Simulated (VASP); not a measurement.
Crystal: CdP2C.

```
Cd C P
1.0
     2.87805    0.00000    0.00000
    -1.43903    2.49246    0.00000
     0.00000    0.00000    8.92380
Cd C P
1 1 2
Direct
  0.33333 0.66667 0.08954
  0.66667 0.33333 0.51559
  0.33333 0.66667 0.42128
  0.66667 0.33333 0.72359
```

The cell was built by a generator and needn't be a form met in nature.

Base run:

```yaml
Program: VASP 6.6.1
Functional: PBE
Potentials_or_basis: VASP PAW PBE potentials, release 64 (Cd, C, P)
Cutoff: 520 eV
k_mesh: 9 × 9 × 2
Occupations: fermi-dirac, width 0.02 eV
Spin: no spin polarisation
```

Its results: band gap on the k mesh none (metal or under the smearing width); pressure 1.7 GPa; largest force 0.278 eV/Å.

Question: The run is repeated on the same cell with these changes: functional from PBE to HSE06; k mesh from 9 × 9 × 2 to 6 × 6 × 2. What comes out?

Answer: Band gap on the k mesh none (metal or under the smearing width); pressure -0.6 GPa; largest force 0.346 eV/Å.

Several settings changed at once, so the effect can't be laid on one alone.

Caveats: some runs use coarse meshes; the PAW data sets were made with another functional, which shifts forces and pressure a little (some runs).

Wall times with 4 atoms in the input: PBE single point, 15 s; HSE06 single point, 18 min. They ran on one MPI rank of Intel Xeon 6975P-C (Granite Rapids). Launch command: `mpirun -np 1 vasp_std > vasp.out`. This isn't a like-for-like benchmark. The hosts were shared, so the times are rough.
